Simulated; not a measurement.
**Energy ranking of Ga₂AsSe₄ structures**

Theory: DFT PBE, scalar-relativistic, plane waves, PAW. All cells share a 420 eV cutoff and Γ-centred k meshes spaced at most about 0.3 Å⁻¹ (about 0.25 or finer for metals, 2π included). No spin polarisation.

Formation energies are uncorrected and refer to the elements' standard structures at the same level.

These are static total energies at zero pressure. Only the structures computed here compete, so a lower one can exist. The k mesh leaves some 4 meV/atom of noise in the energy of each metallic cell. Weakly bound directions are ill-defined at this level, which has no dispersion term (P-3m1, R-3m), and this can change margins and order among such cells. Kohn–Sham gaps at this level usually fall short of measured ones. In R-3m, I-4, P-42m, C2/m an odd number of electrons in the primitive cell allows no gap without spin; a larger cell or a magnetic state could open one. The reference forms of As and Se are held partly by dispersion forces, which this level lacks.

Invented guesses were relaxed alike, and ends that match in structure were merged. ΔE counts from the first row. Coordination counts Se atoms around As and Ga (those within 1.25 times the shortest such distance or 1.15 times the sum of covalent radii, 1.27 where that leaves under three; a plus sign parts nearer from farther groups; a slash parts the counts of unlike sites). The ends were matched against large subsets of the Crystallography Open Database and the Materials Project, so a missing match doesn't prove that a structure is unreported.

```csv
#,reached from,type and space group,atoms,Å³/atom,coordination,ΔE (meV/atom),gap on mesh (eV),in databases
1,a cell proposed by chemical analogy,P-3m1 (No. 164),14,27.7,"Ga 3/4, As 6",0,0.28,no match
2,a cell proposed by chemical analogy,R-3m (No. 166),7,23.8,"Ga 3+3, As 6",88,0.00,no match
3,a cell proposed by chemical analogy,I-4 (No. 82),7,27.8,"Ga 4, As 4",99,0.00,no match
4,Ag2HgI4 type (P-42m),P-42m (No. 111),7,28.1,"Ga 4, As 4",124,0.00,no match
5,a cell proposed by chemical analogy,C2/m (No. 12),7,22.9,"Ga 6, As 6",130,0.00,no match
```

The lowest: Space group P-3m1 (No. 164), trigonal, a = 3.861 Å, c = 29.987 Å. Ga on its first site has 1 Se at 2.35 Å and 3 Se at 2.50 Å; around Ga on its second site lie 1 Ga at 2.46 Å and 3 Se at 2.51 Å; As has 6 Se at 2.66–2.78 Å; around Se on its first site lie 3 Ga at 2.50 Å; Se on its second site is surrounded by 1 Ga at 2.35 Å and 3 As at 2.78 Å; 2 more sites not described. Its energy over the elements is −0.391 eV/atom. Whether it is stable depends on the other phases of the system, which aren't compared here. An observed structure of this formula, if there is one, may be missing.

```
Ga As Se
1.0
     3.86148    0.00000    0.00000
    -1.93074    3.34414    0.00000
     0.00000    0.00000   29.98664
Ga As Se
4 2 8
Cartesian
  1.9307 1.1147 22.3231
  0.0000 0.0000 1.2314
  0.0000 0.0000 28.7553
  0.0000 2.2294 7.6635
  0.0000 0.0000 18.3084
  0.0000 0.0000 11.6782
  0.0000 0.0000 23.4567
  1.9307 1.1147 19.9693
  0.0000 2.2294 16.8627
  0.0000 2.2294 2.3796
  1.9307 1.1147 27.6070
  0.0000 0.0000 6.5299
  0.0000 2.2294 10.0173
  1.9307 1.1147 13.1240
```

The second: Space group R-3m (No. 166), trigonal, a = 3.810 Å, c = 39.727 Å. Around Ga lie 3 Se at 2.51 Å and 3 Se at 2.92 Å; As has 6 Se at 2.73 Å; Se on its first site is surrounded by 3 Ga at 2.51 Å; Se on its second site is surrounded by 3 As at 2.73 Å and 3 Ga at 2.92 Å. Counting Se atoms around As and Ga, the first has Ga 3/4, As 6 and the second has Ga 3+3, As 6. Cells relaxed within their symmetry can be saddle points.

```cif
data_structure
_symmetry_space_group_name_H-M 'R-3m:H'
_symmetry_Int_Tables_number 166
_cell_length_a 3.8096
_cell_length_b 3.8096
_cell_length_c 39.7266
_cell_angle_alpha 90.000
_cell_angle_beta 90.000
_cell_angle_gamma 120.000
_cell_volume 499.30
loop_
_atom_site_label
_atom_site_type_symbol
_atom_site_symmetry_multiplicity
_atom_site_Wyckoff_symbol
_atom_site_fract_x
_atom_site_fract_y
_atom_site_fract_z
_atom_site_occupancy
Ga1 Ga 6 c 0.33333 0.66667 0.08902 1
As1 As 3 a 0.00000 0.00000 0.00000 1
Se1 Se 6 c 0.00000 0.00000 0.11960 1
Se2 Se 6 c 0.66667 0.33333 0.04054 1
```

Some candidate types were left out of the draw beforehand, so a known form may be missing.
